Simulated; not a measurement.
**A two-dimensional sheet of HC of the chair type: a line through a two-coordinate scan**

How does the energy of a two-dimensional sheet of HC of the chair type (4 atoms in the cell) vary with thickness: height of H3 above H4, all heights scaled alike, at lattice constant a of the sheet (both vectors scaled alike) = 2.448 Å?

Computed with an electronic-structure code (DFT PBE+D3(BJ), scalar-relativistic, plane waves, PAW, unless a step's input says otherwise).

17 further runs of the same task are left out: 17 set aside as unsound or not needed.

## Step 1: Starting point

The structure is trigonal, space group P-3m1 (No. 164). The conventional cell has a = 2.448 Å, b = 2.448 Å, c = 32.000 Å, α = 90.00°, β = 90.00°, γ = 120.00°. C (site symmetry 3m) has 1 H at 1.04 Å as nearest neighbours. H (site symmetry 3m) is surrounded by 1 C at 1.04 Å.

As a file:

```cif
data_structure
_symmetry_space_group_name_H-M 'P-3m1'
_symmetry_Int_Tables_number 164
_cell_length_a 2.4480
_cell_length_b 2.4480
_cell_length_c 32.0000
_cell_angle_alpha 90.000
_cell_angle_beta 90.000
_cell_angle_gamma 120.000
_cell_volume 166.07
loop_
_atom_site_label
_atom_site_type_symbol
_atom_site_symmetry_multiplicity
_atom_site_Wyckoff_symbol
_atom_site_fract_x
_atom_site_fract_y
_atom_site_fract_z
_atom_site_occupancy
C1 C 2 d 0.33333 0.66667 0.50670 1
H1 H 2 d 0.33333 0.66667 0.53909 1
```

This is the geometry of the first run shown, built on a cell relaxed beforehand with the same method.

## Step 2: What is varied

Atoms count from 1 in the order of the input.

The lattice constant and the thickness of a sheet are varied, nothing relaxed.

- lattice constant a of the sheet (both vectors scaled alike): 7 values from 2.406 to 2.659 Å
- thickness: height of H3 above H4, all heights scaled alike: 7 values from 2.502 to 2.850 Å

Nothing else is relaxed. Points are written as (first, second).

## Step 3: Point (2.448 Å, 2.502 Å)

The sheet is isolated along c: the input cuts the Coulomb interaction between periodic copies.

Contents of input.yaml:

```yaml
crystal:
  lattice:
    - [2.448, 0.0, 0.0]
    - [-1.224, 2.1200301885, 0.0]
    - [0.0, 0.0, 32.0]
  atoms:
    - { symbol: C, position: [0.3333333333, 0.6666666667, 0.5066979251] }
    - { symbol: C, position: [0.6666666667, 0.3333333333, 0.4933020749] }
    - { symbol: H, position: [0.3333333333, 0.6666666667, 0.53909375] }
    - { symbol: H, position: [0.6666666667, 0.3333333333, 0.46090625] }
  periodic: [true, true, false]
basis:
  ecutwfc: 420
kpoints:
  mp_grid: { grid: [12, 12, 1] }
hamiltonian:
  xc: pbe
  dispersion: d3bj
scf:
  occupations: { method: gaussian, width: 0.02 }
output:
  forces: true
  stress: true
  eigenvalues: true
```

Run with:

```
$ dft run input.yaml --threads 1 --pin off --max-ram 3072MiB --backend cpu --events-out ev --progress --plain --runs-dir out
```

What it wrote, cut to the lines that bear on the results:

```text
Warning: RAYON_NUM_THREADS=1 ignored (pool sized by the plan → 1); use --threads N
[...]
Pseudopotentials: kind: paw
Pseudopotential: C, paw, valence charge 4, recommended cutoff 420 eV (normal), C.paw
Pseudopotential: H, paw, valence charge 1, recommended cutoff 420 eV (normal), H.paw
Functional definition: PBE
[...]
Crystal: 4 atoms, lattice volume = 166.075 Å³
Basis set: ecut = 420 eV, 3149 PW (Γ), exchange–correlation on 36×36×432 points (8 copies of the dense FFT grid, shifted against one another)
Bands: 9, of which v1, the nominal top of the filled ones, is band 5 counted from 1 (4 counted from 0)
Symmetry: 12 space group operations
Space group: P-3m1 (ITA 164), of the structure as read, at distance tolerance 5.5e-5 Å
k-points: 19 of 144
[...]
SCF iter   1: F=—  HF=-533.955112 eV  |F-HF|=—  |Δ(HF+E_count)|=         —  Δρ=2.01e-3  dr2=2.15e-2  ethr=1.77e-3  ⟨swp⟩=10.3  Hψ=1882  notcnv=0
[...]
SCF iter   6: F=-533.953896 eV  HF=-533.953896 eV  |F-HF|=5.25e-9  |Δ(HF+E_count)|=   3.45e-9  Δρ=1.51e-6  dr2=1.38e-9  ethr=1.00e-9  ⟨swp⟩=12.5  Hψ=1304  notcnv=0
[...]
SCF converged after 6 iterations
Free energy (F): -533.953896 eV
[...]
E sigma→0 (E₀):  -533.953896 eV
Fermi energy:    -2.870526 eV
[...]
--- Forces (eV/Å), atoms counted from 1 ---
  atom   1  C      0.00000000    -0.00000000    -0.76876601
  atom   2  C      0.00000000     0.00000000     0.76876601
  atom   3  H      0.00000000     0.00000000     2.75951095
  atom   4  H     -0.00000000    -0.00000000    -2.75951095
[...]
--- 2D stress c σ (N/m, compression-positive) ---
       11.780510      -0.000000       0.000000
       -0.000000      11.780510       0.000000
        0.000000       0.000000       0.000000
  P = ½ c Tr σ = 11.7805 N/m
--- Band table (eV; the first three rows and the last of 19) ---
  k-point 0: bands = ["-23.1313", "-15.2660", "-7.5243", "-4.5770", "-4.5770", "-1.1642 (-1.1641°)", "-0.3280 (-0.3293°)", "0.2174", "0.3402"]
[...]
  ° read free of the cell's end (the report's vacuum.weakly_bound_levels)
```

It took 2.3 s on 1 thread of Intel Xeon Platinum 8375C at 2.90GHz (Ice Lake), shared host; peak memory 0.42 GiB.

From the log: gap on the mesh 3.41 eV; ionisation potential 4.58 eV; electron affinity 1.16 eV.

## Step 4: Grid point (2.448 Å, 2.560 Å)

Contents of input.yaml:

```yaml
crystal:
  lattice:
    - [2.448, 0.0, 0.0]
    - [-1.224, 2.1200301885, 0.0]
    - [0.0, 0.0, 32.0]
  atoms:
    - { symbol: C, position: [0.3333333333, 0.6666666667, 0.5068531928] }
    - { symbol: C, position: [0.6666666667, 0.3333333333, 0.4931468072] }
    - { symbol: H, position: [0.3333333333, 0.6666666667, 0.54] }
    - { symbol: H, position: [0.6666666667, 0.3333333333, 0.46] }
  periodic: [true, true, false]
basis:
  ecutwfc: 420
kpoints:
  mp_grid: { grid: [12, 12, 1] }
hamiltonian:
  xc: pbe
  dispersion: d3bj
scf:
  occupations: { method: gaussian, width: 0.02 }
output:
  forces: true
  stress: true
  eigenvalues: true
```

Run with:

```
$ dft run input.yaml --threads 1 --pin off --max-ram 3072MiB --backend cpu --events-out ev --progress --plain --runs-dir out
```

What it wrote, cut to the lines that bear on the results:

```text
Warning: RAYON_NUM_THREADS=1 ignored (pool sized by the plan → 1); use --threads N
[...]
[... 4 set-up lines as earlier in the session ...]
[...]
Crystal: 4 atoms, lattice volume = 166.075 Å³
Basis set: ecut = 420 eV, 3149 PW (Γ), exchange–correlation on 36×36×432 points (8 copies of the dense FFT grid, shifted against one another)
Bands: 9, of which v1, the nominal top of the filled ones, is band 5 counted from 1 (4 counted from 0)
[... 2 set-up lines as earlier in the session ...]
k-points: 19 of 144
[...]
SCF iter   1: F=—  HF=-534.078377 eV  |F-HF|=—  |Δ(HF+E_count)|=         —  Δρ=1.91e-3  dr2=1.80e-2  ethr=1.77e-3  ⟨swp⟩=9.9  Hψ=1863  notcnv=0
[...]
SCF iter   6: F=-534.078428 eV  HF=-534.078428 eV  |F-HF|=4.86e-9  |Δ(HF+E_count)|=   3.02e-8  Δρ=1.51e-6  dr2=1.26e-9  ethr=1.00e-9  ⟨swp⟩=12.4  Hψ=1294  notcnv=0
[...]
SCF converged after 6 iterations
Free energy (F): -534.078428 eV
[...]
E sigma→0 (E₀):  -534.078428 eV
Fermi energy:    -2.881761 eV
[...]
--- Forces (eV/Å), atoms counted from 1 ---
  atom   1  C      0.00000000    -0.00000000    -0.28071822
  atom   2  C     -0.00000000     0.00000000     0.28071822
  atom   3  H     -0.00000000     0.00000000     1.73311980
  atom   4  H      0.00000000    -0.00000000    -1.73311980
[...]
--- 2D stress c σ (N/m, compression-positive) ---
       11.427931      -0.000000       0.000000
       -0.000000      11.427931       0.000000
        0.000000       0.000000       0.000000
  P = ½ c Tr σ = 11.4279 N/m
--- Band table (eV; the first three rows and the last of 19) ---
  k-point 0: bands = ["-23.0568", "-15.1366", "-7.6402", "-4.5189", "-4.5189", "-1.2447 (-1.2447°)", "-0.3307 (-0.3321°)", "0.2123", "0.3431"]
[...]
  ° read free of the cell's end (the report's vacuum.weakly_bound_levels)
```

It took 2.2 s on 1 thread of Intel Xeon Platinum 8375C at 2.90GHz (Ice Lake), shared host; peak memory 0.42 GiB.

From the log: gap on the mesh 3.27 eV; ionisation potential 4.52 eV; electron affinity 1.24 eV.

## Step 5: Point (2.448 Å, 2.618 Å)

Contents of input.yaml:

```yaml
crystal:
  lattice:
    - [2.448, 0.0, 0.0]
    - [-1.224, 2.1200301885, 0.0]
    - [0.0, 0.0, 32.0]
  atoms:
    - { symbol: C, position: [0.3333333333, 0.6666666667, 0.5070084604] }
    - { symbol: C, position: [0.6666666667, 0.3333333333, 0.4929915396] }
    - { symbol: H, position: [0.3333333333, 0.6666666667, 0.54090625] }
    - { symbol: H, position: [0.6666666667, 0.3333333333, 0.45909375] }
  periodic: [true, true, false]
basis:
  ecutwfc: 420
kpoints:
  mp_grid: { grid: [12, 12, 1] }
hamiltonian:
  xc: pbe
  dispersion: d3bj
scf:
  occupations: { method: gaussian, width: 0.02 }
output:
  forces: true
  stress: true
  eigenvalues: true
```

Run with:

```
$ dft run input.yaml --threads 1 --pin off --max-ram 3072MiB --backend cpu --events-out ev --progress --plain --runs-dir out
```

What it wrote, cut to the lines that bear on the results:

```text
Warning: RAYON_NUM_THREADS=1 ignored (pool sized by the plan → 1); use --threads N
[...]
[... 4 set-up lines as earlier in the session ...]
[...]
Crystal: 4 atoms, lattice volume = 166.075 Å³
Basis set: ecut = 420 eV, 3149 PW (Γ), exchange–correlation on 36×36×432 points (8 copies of the dense FFT grid, shifted against one another)
Bands: 9, of which v1, the nominal top of the filled ones, is band 5 counted from 1 (4 counted from 0)
[... 2 set-up lines as earlier in the session ...]
k-points: 19 of 144
[...]
SCF iter   1: F=—  HF=-534.150439 eV  |F-HF|=—  |Δ(HF+E_count)|=         —  Δρ=1.85e-3  dr2=1.50e-2  ethr=1.77e-3  ⟨swp⟩=10.3  Hψ=1876  notcnv=0
[...]
SCF iter   6: F=-534.151388 eV  HF=-534.151388 eV  |F-HF|=5.07e-9  |Δ(HF+E_count)|=   2.93e-8  Δρ=2.00e-6  dr2=2.99e-9  ethr=1.00e-9  ⟨swp⟩=12.2  Hψ=1271  notcnv=0
[...]
SCF converged after 6 iterations
Free energy (F): -534.151388 eV
[...]
E sigma→0 (E₀):  -534.151388 eV
Fermi energy:    -2.896016 eV
[...]
--- Forces (eV/Å), atoms counted from 1 ---
  atom   1  C      0.00000000    -0.00000000     0.08617028
  atom   2  C     -0.00000000     0.00000000    -0.08617028
  atom   3  H      0.00000000     0.00000000     0.83252928
  atom   4  H      0.00000000    -0.00000000    -0.83252928
[...]
--- 2D stress c σ (N/m, compression-positive) ---
       11.103695      -0.000000       0.000000
       -0.000000      11.103695       0.000000
        0.000000       0.000000       0.000000
  P = ½ c Tr σ = 11.1037 N/m
--- Band table (eV; the first three rows and the last of 19) ---
  k-point 0: bands = ["-22.9832", "-15.0082", "-7.7492", "-4.4592", "-4.4592", "-1.3330 (-1.3330°)", "-0.3343 (-0.3356°)", "0.2078", "0.3462"]
[...]
  ° read free of the cell's end (the report's vacuum.weakly_bound_levels)
```

Wall time 2.1 s (1 thread of Intel Xeon Platinum 8375C at 2.90GHz (Ice Lake), shared host); peak memory 0.42 GiB.

From the log: gap on the mesh 3.13 eV; ionisation potential 4.46 eV; electron affinity 1.33 eV.

## Step 6: Grid point (2.448 Å, 2.676 Å)

Contents of input.yaml:

```yaml
crystal:
  lattice:
    - [2.448, 0.0, 0.0]
    - [-1.224, 2.1200301885, 0.0]
    - [0.0, 0.0, 32.0]
  atoms:
    - { symbol: C, position: [0.3333333333, 0.6666666667, 0.5071637281] }
    - { symbol: C, position: [0.6666666667, 0.3333333333, 0.4928362719] }
    - { symbol: H, position: [0.3333333333, 0.6666666667, 0.5418125] }
    - { symbol: H, position: [0.6666666667, 0.3333333333, 0.4581875] }
  periodic: [true, true, false]
basis:
  ecutwfc: 420
kpoints:
  mp_grid: { grid: [12, 12, 1] }
hamiltonian:
  xc: pbe
  dispersion: d3bj
scf:
  occupations: { method: gaussian, width: 0.02 }
output:
  forces: true
  stress: true
  eigenvalues: true
```

Run with:

```
$ dft run input.yaml --threads 1 --pin off --max-ram 3072MiB --backend cpu --events-out ev --progress --plain --runs-dir out
```

What it wrote, cut to the lines that bear on the results:

```text
[...]
SCF converged after 6 iterations
Free energy (F): -534.178514 eV
[...]
E sigma→0 (E₀):  -534.178514 eV
Fermi energy:    -2.913263 eV
[...]
--- Forces (eV/Å), atoms counted from 1 ---
  atom   1  C      0.00000000    -0.00000000     0.34742152
  atom   2  C      0.00000000     0.00000000    -0.34742152
  atom   3  H      0.00000000     0.00000000     0.04305815
  atom   4  H      0.00000000    -0.00000000    -0.04305815
[...]
--- 2D stress c σ (N/m, compression-positive) ---
       10.807804      -0.000000       0.000000
       -0.000000      10.807804       0.000000
        0.000000       0.000000       0.000000
  P = ½ c Tr σ = 10.8078 N/m
--- Band table (eV; the first three rows and the last of 19) ---
  k-point 0: bands = ["-22.9102", "-14.8807", "-7.8511", "-4.3976", "-4.3976", "-1.4291 (-1.4290°)", "-0.3387 (-0.3400°)", "0.2035", "0.3493"]
[...]
  ° read free of the cell's end (the report's vacuum.weakly_bound_levels)
```

Wall time 2.7 s (1 thread of Intel Xeon Platinum 8375C at 2.90GHz (Ice Lake), shared host); peak memory 0.42 GiB.

Read from this run: gap on the mesh 2.97 eV; ionisation potential 4.40 eV; electron affinity 1.43 eV.

## Step 7: The run at (2.448 Å, 2.792 Å)

Contents of input.yaml:

```yaml
crystal:
  lattice:
    - [2.448, 0.0, 0.0]
    - [-1.224, 2.1200301885, 0.0]
    - [0.0, 0.0, 32.0]
  atoms:
    - { symbol: C, position: [0.3333333333, 0.6666666667, 0.5074742634] }
    - { symbol: C, position: [0.6666666667, 0.3333333333, 0.4925257366] }
    - { symbol: H, position: [0.3333333333, 0.6666666667, 0.543625] }
    - { symbol: H, position: [0.6666666667, 0.3333333333, 0.456375] }
  periodic: [true, true, false]
basis:
  ecutwfc: 420
kpoints:
  mp_grid: { grid: [12, 12, 1] }
hamiltonian:
  xc: pbe
  dispersion: d3bj
scf:
  occupations: { method: gaussian, width: 0.02 }
output:
  forces: true
  stress: true
  eigenvalues: true
```

Run with:

```
$ dft run input.yaml --threads 1 --pin off --max-ram 3072MiB --backend cpu --events-out ev --progress --plain --runs-dir out
```

What it wrote, cut to the lines that bear on the results:

```text
[...]
SCF converged after 7 iterations
an eigenvalue changed by more than its tolerance at an iteration that met the thresholds in force, so the SCF went on 1 time: the last check found none over its tolerance
Free energy (F): -534.114998 eV
[...]
E sigma→0 (E₀):  -534.114998 eV
Fermi energy:    -2.956943 eV
[...]
--- Forces (eV/Å), atoms counted from 1 ---
  atom   1  C      0.00000000    -0.00000000     0.60602172
  atom   2  C     -0.00000000     0.00000000    -0.60602172
  atom   3  H      0.00000000     0.00000000    -1.25288219
  atom   4  H      0.00000000    -0.00000000     1.25288219
[...]
--- 2D stress c σ (N/m, compression-positive) ---
       10.299197      -0.000000       0.000000
       -0.000000      10.299197       0.000000
        0.000000       0.000000       0.000000
  P = ½ c Tr σ = 10.2992 N/m
--- Band table (eV; the first three rows and the last of 19) ---
  k-point 0: bands = ["-22.7661", "-14.6290", "-8.0346", "-4.2689", "-4.2689", "-1.6450 (-1.6450°)", "-0.3536 (-0.3548°)", "0.1857", "0.3506"]
[...]
  ° read free of the cell's end (the report's vacuum.weakly_bound_levels)
```

It took 3 s on 1 thread of Intel Xeon Platinum 8375C at 2.90GHz (Ice Lake), shared host; peak memory 0.42 GiB.

From the log: gap on the mesh 2.62 eV; ionisation potential 4.27 eV; electron affinity 1.65 eV.

[end of part 1 of 2]
